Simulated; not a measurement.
Theory: DFT PBE, scalar-relativistic, plane waves, PAW. Settings: cutoff 420 eV, Γ-centred meshes spaced at most about 0.3 Å⁻¹, and about 0.25 Å⁻¹ or finer for metals (2π included), Gaussian smearing. No spin polarisation.

Temperature and zero-point effects are left out.

Compare these two cells of HfPdSe4, each relaxed at this level.

A.

```
CELL_PARAMETERS angstrom
-3.08982 3.08982 3.16305
3.08982 -3.08982 3.16305
3.08982 3.08982 -3.16305
ATOMIC_POSITIONS crystal
Hf 0.50000 0.50000 0.00000
Pd 0.00000 0.00000 0.00000
Se 0.91932 0.41932 0.83865
Se 0.58068 0.08068 0.16135
Se 0.08068 0.91932 0.50000
Se 0.41932 0.58068 0.50000
```

B.

```
CELL_PARAMETERS angstrom
3.75528 0.00000 0.00000
-1.87764 3.25217 0.00000
0.00000 0.00000 13.43025
ATOMIC_POSITIONS crystal
Hf 0.00000 0.00000 0.00000
Pd 0.00000 0.00000 0.50000
Se 0.66667 0.33333 0.88212
Se 0.66667 0.33333 0.40329
Se 0.33333 0.66667 0.59671
Se 0.33333 0.66667 0.11788
```

Question: Which would you expect to be lower, and how large is the difference?

Answer: B is lower, by 0.37 eV/atom. A has space group I422 (No. 97), 20.1 Å³/atom and no gap on its mesh; B has space group P-3m1 (No. 164), 27.3 Å³/atom and a gap of 0.56 eV. Counting Se atoms around Hf and Pd (those within 1.25 times the shortest such distance or 1.15 times the sum of covalent radii), A has Hf 8, Pd 8 and B has Hf 6, Pd 6. In A, Hf is surrounded by 8 Se at 2.79 Å and 2 Pd at 3.16 Å; Pd is surrounded by 8 Se at 2.79 Å and 2 Hf at 3.16 Å; Se is surrounded by 2 Hf at 2.79 Å, 2 Pd at 2.79 Å and 1 Se at 2.96 Å. In B, Hf has 6 Se at 2.68 Å; Pd is surrounded by 6 Se at 2.53 Å; around Se on its first site lie 3 Hf at 2.68 Å; 1 more site not described. Both come from invented guesses. Shaken at random and relaxed again, B came back.

No dispersion correction is applied, so the spacing and binding between layers, chains or molecules are poorly described (P-3m1), and this can change margins and order among such cells. Spin–orbit coupling, which can matter for Hf, is left out. Kohn–Sham gaps at this level usually fall short of measured ones. Cells without such a test can be saddle points.
